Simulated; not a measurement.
**MnO: settings compared**

The command:

```bash
dft run input.yaml --threads 1 --pin off --max-ram 2560MiB --backend cpu --events-out ev --progress --plain --runs-dir out
```

input.yaml:

```yaml
crystal:
  lattice:
    - [0.0, 2.102952, 2.102952]
    - [2.102952, 0.0, 2.102952]
    - [2.102952, 2.102952, 0.0]
  atoms:
    - { symbol: Mn, position: [0.0, 0.0, 0.0] }
    - { symbol: O, position: [0.5, 0.5, 0.5] }
  symmetry: { tolerance: 0.0003 }
kpoints:
  mp_grid: { grid: [7, 7, 7], shift: [0, 0, 0] }
magnetization:
  spin_polarized: false
scf:
  occupations: { method: fermi_dirac }
hamiltonian:
  pseudopotentials: { kind: paw }
  xc: pbe
basis:
  ecutwfc: 420
output:
  forces: true
  stress: true
  eigenvalues: true
```

Origin of the cell: a known structure type with other elements, at an estimated volume, so it need not be a known compound.

The smearing width isn't typed, so it takes its default of 0.1 eV.

Output of this run (shortened):

```
SCF iter   1: F=—  HF=-4464.651182 eV  Δρ=3.77e-3  dr2=2.23e-3
SCF iter   2: F=—  HF=-4464.651374 eV  Δρ=2.41e-3  dr2=1.02e-3
SCF iter   3: F=—  HF=-4464.651391 eV  Δρ=3.68e-4  dr2=1.60e-5
SCF iter   4: F=—  HF=-4464.651432 eV  Δρ=9.23e-5  dr2=6.94e-7
SCF iter   5: F=-4464.651432 eV  HF=-4464.651432 eV  Δρ=1.27e-5  dr2=6.89e-9
SCF iter   6: F=-4464.651432 eV  HF=-4464.651432 eV  Δρ=1.56e-6  dr2=9.45e-11
SCF 1 converged in 6 iterations: F = -4464.651432 eV  dr2 = 9.45e-11
SCF converged after 6 iterations
Free energy (F): -4464.651432 eV
Harris-Foulkes:  -4464.651432 eV  (|F-HF|=3.10e-10)
Internal energy: -4464.466016 eV  (E = F + TS)
E sigma→0 (E₀):  -4464.558724 eV
Entropy (-TS):   -0.185416 eV (-92.708 meV/atom)
Fermi energy:    16.191832 eV
--- Per-component energies (eV) ---
  E_band       = -193.914605
  E_kinetic    = 480.448643
  E_local      = -2025.464929  (includes V_loc(G=0)·N_el)
  E_nonlocal   = 294.966862
  E_hartree    = 816.449157
  E_xc         = -185.850204
  E_vxc        = -237.646210  (∫ρ·V_xc dr)
  E_paw        = -1460.769579  (= ΣΔE_a)
  E_vpaw       = -339.119957  (= ΣTr[D̂ρ^β])
  E_aug_tail   = 0.002401  (compensation charges beyond the density's cutoff)
  E_ewald      = -2384.248366
  E_smearing   = -0.185416  (= −TS)
  Σ components = -4464.651432   (vs F -4464.651432, Δ=0.00e0)
--- Forces (eV/Å), atoms counted from 1 ---
  atom   1  Mn    -0.000000     0.000000     0.000000
  atom   2  O      0.000000    -0.000000     0.000000
  max |Σ_I F_I| component: 0.0 eV/Å
--- Stress (GPa, compression-positive) ---
      -14.021521       0.000000      -0.000000
        0.000000     -14.021521       0.000000
        0.000000       0.000000     -14.021521
  P = ⅓ Tr σ = -14.0215 GPa (-140.215 kbar)
```

The same input was run again with these changes:

1. `basis.ecutwfc` 420 → "400 eV"; `hamiltonian.xc` pbe → pbesol
2. `scf.n_extra_bands` default → 16; `hamiltonian.xc` pbe → r2scan
3. `scf.occupations.width` default → 0.05
4. `basis.ecutrho_ratio` default → 2; `scf.max_iter` default → 100

| run | end | SCF iterations | P (GPa) | max force component (eV/Å) | moment (μB) | ΔE(σ→0) (meV/atom) |
| --- | --- | --- | --- | --- | --- | --- |
| base | converged | 6 | -14.02 | 0.000 | – | 0 |
| 1 | converged | 6 | -24.12 | 0.000 | – | – |
| 2 | converged | 9 | -17.01 | 0.000 | – | – |
| 3 | converged | 6 | -14.94 | 0.000 | – | 3.19 |
| 4 | converged | 6 | -13.15 | 0.000 | – | -5.01 |

Energies are compared only where functional, datasets, charge and starting cell are the same.

Not properties of the system: run 4 (a density cutoff below four times the waves').

Caveats of the base run: no spin polarisation, so a magnetic state may lie lower; the k mesh is coarse if the cell is a metal.

Run 1: the cutoff lies below the datasets' advice.
Run 2: the cutoff lies below the datasets' advice.
Run 4: the cutoff lies below the datasets' advice.

Timing: 5 timed runs behind this (inputs of 2 atoms) took 0.41 to 0.96 s of wall time each (median 0.57 s), on one thread of Intel Xeon 6975P-C (Granite Rapids). The hosts were shared, so the times are rough. The program was a development build.
